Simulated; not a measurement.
**Pressure against volume in Sc₂Ga₃N₃**

The structure comes from a proposed guess, relaxed at this level; another structure or a mixture of phases may lie lower.

Method: DFT PBE, scalar-relativistic, plane waves, PAW. Plane waves to 420 eV, a 12×12×4 mesh through Γ for the 8-atom cell and 0.10 eV Gaussian smearing; no spin polarisation.

```cif
data_structure
_symmetry_space_group_name_H-M 'P-3m1'
_symmetry_Int_Tables_number 164
_cell_length_a 3.3131
_cell_length_b 3.3131
_cell_length_c 12.1204
_cell_angle_alpha 90.000
_cell_angle_beta 90.000
_cell_angle_gamma 120.000
_cell_volume 115.22
loop_
_atom_site_label
_atom_site_type_symbol
_atom_site_symmetry_multiplicity
_atom_site_Wyckoff_symbol
_atom_site_fract_x
_atom_site_fract_y
_atom_site_fract_z
_atom_site_occupancy
Sc1 Sc 2 d 0.33333 0.66667 0.10830 1
Ga1 Ga 2 d 0.66667 0.33333 0.34488 1
Ga2 Ga 1 b 0.00000 0.00000 0.50000 1
N1 N 2 d 0.66667 0.33333 0.19684 1
N2 N 1 a 0.00000 0.00000 0.00000 1
```

The cell was set to several volumes, with shape and atoms relaxed at each where symmetry leaves them free. Pressure is positive in compression, and energies count from the lowest row. No row has a gap on its mesh.

```
row  V (Å³/atom)  P (GPa)  ΔE (meV/atom)
  1       12.674    18.59           89.5
  2       13.106    12.75           47.4
  3       13.538        ?              ?
  4       13.970     3.58            4.7
  5       14.402     0.02            0.0
  6       14.834    -2.98            4.1
  7       15.267    -5.50           15.7
  8       15.843    -8.19           40.5
```

Question: Find B = −V·ΔP/ΔV from rows 4 and 6 and from rows 1 and 2, and from the two its slope B′ and its value B0 at zero pressure.

Answer: Rows 4 and 6 give −(13.970 + 14.834)/2 × (-2.98 − (3.58))/(14.834 − 13.970) = 109.3 GPa at a mean pressure of 0.30 GPa. Rows 1 and 2 give −(12.674 + 13.106)/2 × (12.75 − (18.59))/(13.106 − 12.674) = 174.3 GPa at a mean pressure of 15.67 GPa. So B′ = (174.3 − 109.3)/(15.67 − (0.30)) = 4.23 and B0 = 109.3 − 4.23 × (0.30) = 108.0 GPa. A third-order Birch–Murnaghan fit to all the energies gives B0 = 108.3 GPa and B′ = 4.6.

Question: Estimate the pressure and energy of row 3.

Answer: From row 5, V0 = 14.402 × (1 + (0.02)/108.0) = 14.405 Å³/atom. Murnaghan's form P = (B0/B′)·[(V0/V)^B′ − 1] gives (108.0/4.23) × [(14.405/13.538)^4.23 − 1] = 7.67 GPa; the computed pressure is 7.78 GPa, so the estimate is off by -0.11 GPa. The work of compression from row 4, with the mean of the two pressures, gives ΔE = 4.7 + (7.67 + 3.58)/2 × (13.970 − 13.538)/160.2 × 1000 = 19.9 meV/atom (1 eV/Å³ = 160.2 GPa); the computed value is 19.9 meV/atom.

All volumes keep the k mesh of the relaxed cell. A later test with randomly moved atoms came back to the same energy, though modes that don't fit the test's cell weren't probed.

Wall time of the runs with 8 atoms in the input, where recorded: PBE cell relaxation (2 runs), 8.9 to 63 s each; PBE fixed-volume relaxation (7 runs), 45 to 59 s each. They ran on one thread of AMD EPYC 9R45 (Zen 5). Launch command: `dft run input.yaml --threads 1 --pin off --max-ram 2560MiB --backend cpu --events-out ev --progress --plain --runs-dir out`. This isn't a like-for-like benchmark. The hosts were shared, so the times are rough. The program was a development build.
